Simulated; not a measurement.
The calculation used an electronic-structure code, DFT PBE, scalar-relativistic, plane waves, PAW. All cells share a 420 eV cutoff and Γ-centred k meshes spaced at most about 0.3 Å⁻¹ (about 0.25 or finer for metals, 2π included). No spin polarisation.

All energies are static (0 K, no zero-point motion).

Question: Which of these relaxed structures of TeW is the lowest in energy?
A.

```xyz
4
Lattice="1.6683 0.9632 10.2395 -1.6683 0.9632 10.2395 0.0000 -1.9264 10.2395" Properties=species:S:1:pos:R:3 pbc="T T T"
Te    0.0000    0.0000   18.3461
Te    0.0000    0.0000   12.3725
W     0.0000    0.0000    4.2166
W     0.0000    0.0000   26.5020
```

B.

```xyz
12
Lattice="9.5573 0.0000 0.0000 -4.7786 8.2769 0.0000 0.0000 0.0000 4.5624" Properties=species:S:1:pos:R:3 pbc="T T T"
Te    4.0335    5.0625    1.1406
Te   -2.3675    6.0244    3.4218
Te    7.1461    2.2525    1.1406
Te    3.1563    0.9619    1.1406
Te    0.7451    3.2144    3.4218
Te    1.6224    7.3150    3.4218
W    -3.6460    7.2152    1.1406
W     3.2929    7.8268    1.1406
W     0.3531    1.5117    1.1406
W     4.4256    6.7651    3.4218
W     1.4857    0.4501    3.4218
W     8.4246    1.0616    3.4218
```

C.

```xyz
4
Lattice="4.4126 0.0000 0.0000 -2.2063 3.8215 0.0000 0.0000 0.0000 5.1866" Properties=species:S:1:pos:R:3 pbc="T T T"
Te    0.0000    2.5476    1.2966
Te    2.2063    1.2738    3.8899
W     0.0000    0.0000    0.0000
W     0.0000    0.0000    2.5933
```

Answer: B. The next of these, A, lies 0.43 eV/atom higher. Forms: B P6_3/m; A R-3m; C nickel arsenide type, P6_3/mmc. Counting Te atoms around W (those within 1.25 times the shortest such distance or 1.15 times the sum of covalent radii, 1.27 where that leaves under three): B has W 4; A has W 3; C has W 6. All come from invented guesses.

Weakly bound directions are ill-defined at this level, which has no dispersion term (P6_3/m, R-3m), and this can change margins and order among such cells. These runs have no spin–orbit coupling, which can matter for Te and W. Cells relaxed within their symmetry can be saddle points. Some types were kept out of the candidates beforehand, so the set may lack a known form.
